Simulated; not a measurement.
Relaxing TaS₃

All numbers below come from an electronic-structure code, DFT PBE, scalar-relativistic, plane waves, PAW. Cutoff 420 eV, Γ-centred k mesh, Gaussian smearing, no spin polarisation in the final step.

The start puts TaS₃ on the TiAl3 (D0_22) structure type (I4/mmm, No. 139), with Ta in place of Ti, S in place of Al, at a guessed volume.

```
CELL_PARAMETERS angstrom
-2.07779 2.07779 4.64129
2.07779 -2.07779 4.64129
2.07779 2.07779 -4.64129
ATOMIC_POSITIONS crystal
Ta 0.00000 0.00000 0.00000
S 0.50000 0.50000 0.00000
S 0.25000 0.75000 0.50000
S 0.75000 0.25000 0.50000
```

Cell and atoms relax at zero pressure; the relaxation can't lower the symmetry of the start. After a coarse first stage the cell is made exact in the group found at 0.06 Å.

Energies over the elements count from the elements' standard structures at the same level, with no empirical corrections.

(1) Which crystal results?

(2) What are its volume, energy, density and gap?

## Answers

(1) It ends in Fm-3m (No. 225). The result has the BiF3 (D0_3) structure. Conventional cell: a = 6.243 Å. Around Ta lie 8 S at 2.70 Å and 6 S at 3.12 Å; around S on Wyckoff site b (1 atom of the primitive cell) lie 8 S at 2.70 Å and 6 Ta at 3.12 Å; around S on Wyckoff site c (2 atoms of the primitive cell) lie 4 S at 2.70 Å, 4 Ta at 2.70 Å and 6 S at 3.12 Å.

```cif
data_structure
_symmetry_space_group_name_H-M 'Fm-3m'
_symmetry_Int_Tables_number 225
_cell_length_a 6.2433
_cell_length_b 6.2433
_cell_length_c 6.2433
_cell_angle_alpha 90.000
_cell_angle_beta 90.000
_cell_angle_gamma 90.000
_cell_volume 243.36
loop_
_atom_site_label
_atom_site_type_symbol
_atom_site_symmetry_multiplicity
_atom_site_Wyckoff_symbol
_atom_site_fract_x
_atom_site_fract_y
_atom_site_fract_z
_atom_site_occupancy
Ta1 Ta 4 a 0.00000 0.00000 0.00000 1
S1 S 4 b 0.50000 0.00000 0.00000 1
S2 S 8 c 0.25000 0.25000 0.75000 1
```

(2) The volume per atom is 15.21 Å³ and the density is 7.56 g/cm³. The energy over the elements is 0.13 eV/atom and the gap on the 14×14×14 mesh is 0 eV (a metal).

The final run used a 14×14×14 mesh on its 4-atom cell and 0.10 eV smearing. For metals, differences of a few meV/atom aren't resolved. Spin–orbit coupling is left out. A structure relaxed within its symmetry needn't be a true minimum. The steps took roughly 100 core-seconds in all.

Cost: 3 runs of about 1.6 core-minutes in all, on Arm Neoverse V2 (shared hosts).